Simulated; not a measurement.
Put Cd₄TeO₃ in P-43m (No. 215): Cd on 4e; Te on 1a; O on 3c. The guess for Cd₄TeO₃ was proposed by analogy with related compounds.

Theory: DFT PBE, scalar-relativistic, plane waves, PAW. Cutoff 420 eV, Γ-centred mesh, Gaussian smearing, no spin polarisation.

The zero of energy is the elements' standard structures at the same level (O₂ as a molecule); no fitted shifts are applied.

Task: Which cell and coordinates does it relax to?

Result:

Space group P-43m (No. 215). a = 5.483 Å, b = 5.483 Å, c = 5.483 Å, α = 90.00°, β = 90.00°, γ = 90.00°
```tsv
atom	site	symmetry	x	y	z
Cd	4e	.3m	0.7146	0.7146	0.2854
Te	1a	-43m	0.0000	0.0000	0.0000
O	3c	-42.m	0.5000	0.0000	0.5000
```

Cd is surrounded by 3 O at 2.28 Å and 1 Te at 2.71 Å; around Te lie 4 Cd at 2.71 Å; O has 4 Cd at 2.28 Å. Another local minimum with the same sites may exist.

Task: Where does its energy lie, and is it a metal?

Result: The energy over the elements is −0.72 eV/atom and the gap on the 6×6×6 mesh of the 8-atom cell is 0 eV (the bands meet within 0.015 eV).

The last run used Gaussian smearing of 0.10 eV. These runs have no spin–orbit coupling, which can matter for Te. The zero gap may come from the functional, which often closes small gaps. The reference form of Te is held partly by dispersion forces, which this level lacks. A later test with randomly moved atoms came back to the same energy, though modes that don't fit the test's cell weren't probed. Another cell of the same search, in I-42m, lies 52 meV/atom lower, so this cell isn't the stable form at this level.

Run times: 3 of the runs behind this (PBE cell relaxation; inputs of 8 atoms) took 6.5 s to 4 min of wall time each, on one thread of Intel Xeon 6975P-C (Granite Rapids). Launch command: `dft run input.yaml --threads 1 --pin off --max-ram 2560MiB --backend cpu --events-out ev --progress --plain --runs-dir out`. The hosts were shared, and the program was a development build.
